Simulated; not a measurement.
Below is a relaxed structure of Li₃Pb. The cell was found from a structure generator's guess, not taken from experiment.

The calculation used DFT PBE, scalar-relativistic, plane waves, PAW. Cutoff 420 eV, Γ-centred mesh, Gaussian smearing, no spin polarisation.

```
Li Pb
1.0
     4.01342    2.31715    2.73338
    -4.01342    2.31715    2.73338
     0.00000   -4.63430    2.73338
Li Pb
6 2
Direct
  0.75000 0.47098 0.02902
  0.25000 0.52902 0.97098
  0.52902 0.97098 0.25000
  0.47098 0.02902 0.75000
  0.02902 0.75000 0.47098
  0.97098 0.25000 0.52902
  0.50000 0.50000 0.50000
  0.00000 0.00000 0.00000
```

The zero of energy is the elements' standard structures at the same level; no fitted shifts are applied.

(1) Find its symmetry and describe it.

(2) What is its formation energy per atom?

(3) Is it a metal?

Answers

(1) R-3c (No. 167). Conventional cell: a = 8.027 Å, c = 8.200 Å. Around Li lie 4 Li at 2.73–2.84 Å, 4 Pb at 3.00–3.04 Å and 4 Li at 3.22 Å; around Pb lie 12 Li at 3.00–3.04 Å.

(2) −0.29 eV/atom. Whether it is stable depends on the other phases of the system, which aren't compared here.

(3) Yes, bands cross the Fermi level on the 6×6×6 mesh.

The last run used a 6×6×6 mesh for its 8-atom cell and Gaussian smearing of 0.10 eV. These runs have no spin–orbit coupling, which can matter for Pb. This cell was reached by moving the atoms of another relaxed cell at random and relaxing again, last within the group found; it had no such test of its own.

Wall-clock times with 8 atoms in the input, where recorded: PBE single point, 0.78 s; PBE cell relaxation, 8.7 s. They ran on 4 threads of Arm Neoverse V1. Launch command: `dft run input.yaml --threads 4 --pin off --max-ram 8192MiB --backend cpu --events-out ev --progress --plain --runs-dir out`. The times give a sense of scale, and aren't a controlled comparison. The hosts were shared, so the times are rough. The program was a development build.
